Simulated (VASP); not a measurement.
## VASP 6.6.1 run: InSb

INCAR

```
EDIFF = 1E-5
NELM = 120
ISMEAR = -1
LWAVE = .FALSE.
SIGMA = 0.02
ISIF = 2
NBANDS = 26
LCHARG = .FALSE.
ENCUT = 520
LREAL = .FALSE.
IBRION = -1
GGA = PE
NSW = 0
LASPH = .TRUE.
PREC = Accurate
ISYM = 0
```

KPOINTS

```
KPOINTS created by Atomic Simulation Environment
0
Gamma
4 4 4
0 0 0
```

POSCAR

```
In Sb
 1.0000000000000000
     4.4859741676217366    0.0000000000000000    0.0000000000000000
    -2.2429870838108683    3.8849675898811755    0.0000000000000000
     0.0000000000000000    0.0000000000000000    7.7242205929000001
 In  Sb
   2   2
Cartesian
  0.0000000000000000  2.5899783932541163  0.0333355337556214
  2.2429870838108679  1.2949891966270581  3.8954458302056199
  0.0000000000000000  2.5899783932541163  2.8632471885818780
  2.2429870838108679  1.2949891966270581  6.7253574850318767
```

The recommended PBE PAW datasets give the neutral cell 36 valence electrons.

Command

```
mpirun -np 1 vasp_std
```

OSZICAR

```
N       E                     dE             d eps       ncg     rms          rms(c)
DAV:   1     0.291012267018E+03    0.29101E+03   -0.15736E+04  1872   0.142E+03
DAV:   2     0.120958336737E+02   -0.27892E+03   -0.27181E+03  1958   0.352E+02
DAV:   3    -0.128568698849E+02   -0.24953E+02   -0.24489E+02  2338   0.122E+02
DAV:   4    -0.137506614933E+02   -0.89379E+00   -0.89175E+00  2234   0.262E+01
DAV:   5    -0.137963391070E+02   -0.45678E-01   -0.45674E-01  3048   0.537E+00    0.610E+00
DAV:   6    -0.135748571295E+02    0.22148E+00   -0.37927E-01  2574   0.762E+00    0.349E+00
DAV:   7    -0.135454847904E+02    0.29372E-01   -0.23559E-01  2878   0.347E+00    0.856E-01
DAV:   8    -0.135456353553E+02   -0.15056E-03   -0.24347E-02  2358   0.171E+00    0.461E-01
DAV:   9    -0.135468870023E+02   -0.12516E-02   -0.25783E-03  2432   0.422E-01    0.159E-01
DAV:  10    -0.135473634081E+02   -0.47641E-03   -0.51966E-04  1990   0.133E-01    0.377E-02
DAV:  11    -0.135473928887E+02   -0.29481E-04   -0.40337E-05  2196   0.548E-02    0.302E-02
DAV:  12    -0.135474239960E+02   -0.31107E-04   -0.45990E-05  1644   0.333E-02    0.875E-03
DAV:  13    -0.135474258349E+02   -0.18389E-05   -0.34007E-06  1576   0.119E-02
   1 F= -.13547426E+02 E0= -.13546992E+02  d E =-.868085E-03
```

From OUTCAR

```
k-points           NKPTS =     36   k-points in BZ     NKDIM =     36   number of bands    NBANDS=     26

   NELECT =      36.0000    total number of electrons

   dimension x,y,z NGX =    36 NGY =   36 NGZ =   60
   dimension x,y,z NGXF=    72 NGYF=   72 NGZF=  120

  energy-cutoff  :      520.00
  volume of cell :      134.62
      direct lattice vectors                 reciprocal lattice vectors
     4.485974168  0.000000000  0.000000000     0.222917022  0.128701202  0.000000000
    -2.242987084  3.884967590  0.000000000     0.000000000  0.257402405  0.000000000
     0.000000000  0.000000000  7.724220593     0.000000000  0.000000000  0.129462900

 k-points in reciprocal lattice and weights: KPOINTS created by Atomic Simulation Env
   0.00000000  0.00000000  0.00000000       0.016
   0.25000000 -0.00000000  0.00000000       0.031
   0.00000000  0.25000000  0.00000000       0.031
  -0.25000000  0.25000000  0.00000000       0.031
   0.50000000 -0.00000000  0.00000000       0.016
   0.00000000  0.50000000  0.00000000       0.016
   0.50000000  0.50000000  0.00000000       0.016
   0.25000000  0.25000000  0.00000000       0.031
   ...

 E-fermi :   5.4131

 k-point     1 :       0.0000    0.0000    0.0000
  band No.  band energies     occupation
      1      -9.4511      2.00000
      2      -9.4156      2.00000
      3      -9.4105      2.00000
      4      -9.4105      2.00000
      5      -9.3971      2.00000
      6      -9.3971      2.00000
      7      -9.3314      2.00000
      8      -9.3314      2.00000
      9      -9.3245      2.00000
     10      -9.3245      2.00000
     11      -5.5480      2.00000
     12      -4.2959      2.00000
     13      -0.5358      2.00000
     14       4.4002      2.00000
     15       4.4002      2.00000
     16       4.8480      2.00000
     17       5.1485      2.00000
     18       5.4130      1.00025
     19       5.4130      1.00024
     20       6.0521      0.00000
     21       8.2118      0.00000
     22       8.2215      0.00000
     23       8.2215      0.00000
     24       9.7148      0.00000
     25       9.7148      0.00000
     26      10.9473      0.00000

 k-point     2 :       0.2500   -0.0000    0.0000
  band No.  band energies     occupation
      1      -9.4737      2.00000
      2      -9.4405      2.00000
      3      -9.4039      2.00000
      4      -9.4007      2.00000
      5      -9.3839      2.00000
      6      -9.3817      2.00000
      7      -9.3367      2.00000
      8      -9.3304      2.00000
      9      -9.3285      2.00000
     10      -9.3210      2.00000
     11      -5.0317      2.00000
     12      -3.8800      2.00000
     13      -0.4549      2.00000
     14       2.0658      2.00000
     15       2.2283      2.00000
     16       3.6354      2.00000
     17       4.2933      2.00000
     18       4.7670      2.00000
     19       6.5841      0.00000
     20       6.9256      0.00000
     21       8.5507      0.00000
     22       8.7794      0.00000
     23       8.9162      0.00000
     24      10.6098      0.00000
     25      10.9859      0.00000
     26      11.2032      0.00000

 ...

  Total        4.1887452      4.1887362      1.3512048      0.0000096     -0.0000025      0.0000143
  in kB       49.8535040     49.8533973     16.0817359      0.0001147     -0.0000300      0.0001697
  external PRESSURE =      38.5962124 kB  Pullay stress =       0.0000000 kB

 POSITION                                       TOTAL-FORCE (eV/Angst)
 -----------------------------------------------------------------------------------
      0.00000      2.58998      0.03334         0.000001      0.000001      0.053749
      2.24299      1.29499      3.89545         0.000005      0.000004      0.053714
      0.00000      2.58998      2.86325        -0.000005     -0.000002     -0.053730
      2.24299      1.29499      6.72536        -0.000002     -0.000003     -0.053733
 -----------------------------------------------------------------------------------
    total drift:                                0.000013      0.000010      0.000535

  FREE ENERGIE OF THE ION-ELECTRON SYSTEM (eV)
  ---------------------------------------------------
  free  energy   TOTEN  =       -13.5474258349 eV

  energy  without entropy=      -13.5465577501  energy(sigma->0) =      -13.54699179
```

It converged. Results: gap between bands v and c on the k mesh 0.00 eV; least direct gap on the k mesh 0.00 eV; pressure 3.9 GPa; largest force 0.05 eV/Å. Band v is the last that the valence electrons fill when counted band by band, and c is the next.

These settings aren't sound, so the numbers aren't properties of the crystal.

On sound settings PBE gives a gap of 0.00 eV on its mesh and a pressure of 3.6 GPa for the intended cell.

The run took about 81 s on one core of a shared host (Intel Xeon Platinum 8488C) and held 0.31 GiB at most.
